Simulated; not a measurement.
## LuTe in the zincblende structure

Level of theory: DFT, PBE, scalar-relativistic, no spin polarisation; plane waves to 420 eV with PAW datasets, 10×10×10 k-mesh, Gaussian smearing of 0.05 eV. The datasets are the program's generated set soft_2.

```cif
data_structure
_symmetry_space_group_name_H-M 'P 1'
_symmetry_Int_Tables_number 1
_cell_length_a 4.7556
_cell_length_b 4.7556
_cell_length_c 4.7556
_cell_angle_alpha 60.000
_cell_angle_beta 60.000
_cell_angle_gamma 60.000
_cell_volume 76.05
loop_
_atom_site_label
_atom_site_type_symbol
_atom_site_fract_x
_atom_site_fract_y
_atom_site_fract_z
_atom_site_occupancy
Lu1 Lu 0.00000 0.00000 0.00000 1
Te1 Te 0.25000 0.25000 0.25000 1
```

This is a trial structure; measured cells of the compound in the Crystallography Open Database are in space group Fm-3m (rock salt).

The cell is relaxed to zero pressure at this level.

Path: Γ–X–U | K–Γ–L–W–X, with Γ = (0.000, 0.000, 0.000), X = (-0.500, -0.500, 0.000), U = (-0.375, -0.375, 0.250), K = (-0.375, 0.000, 0.375), L = (0.000, 0.000, 0.500), W = (-0.500, -0.250, 0.250) in reciprocal vectors of the calculation's cell.

Levels between -5 and 3 eV from the Fermi level at the path's named points:
| point | below E_F (eV) | above E_F (eV) |
| --- | --- | --- |
| Γ | -3.84 -3.84 -3.84 -0.33 | 1.01 1.01 |
| X | -3.58 -3.58 -0.77 | 0.19 1.87 1.88 1.88 |
| U and K | -4.19 -3.59 -0.53 | 0.68 1.21 2.40 2.51 |
| L | -3.68 -3.68 | 0.52 1.20 1.20 2.08 2.37 2.37 |
| W | -4.83 -4.44 -3.65 -0.59 | 0.73 1.39 2.06 2.92 |

Q: By these bands, is it a metal or an insulator, and if it has a gap, where are the band edges on this path?

A: A metal: bands cross the Fermi level.

With 41 valence electrons in the calculation's cell and no magnetic order, the bands, two electrons each, can't all be full or empty: band theory demands a metal. (Only strong correlation, outside this picture, could make a Mott insulator of it.) A formal count (Lu³⁺, Te²⁻) leaves 1 electron a formula unit beyond the anions' closed shells. It goes into the bands above the anion p states, which fits the metal found.

Scalar-relativistic only: spin–orbit splittings of the heavy atoms' levels are missing. Spin polarisation wasn't tried.

Cost: the PBE single point behind this (2 atoms in its input) took 34 s of wall time on 2 threads of Arm Neoverse V2, with a peak memory of 0.47 GiB. Launch command: `dft run input.yaml --threads 2 --pin off --max-ram 2662MiB --backend cpu --events-out ev --progress --plain --runs-dir out`. The host was shared, so the time is rough. The program was a development build.
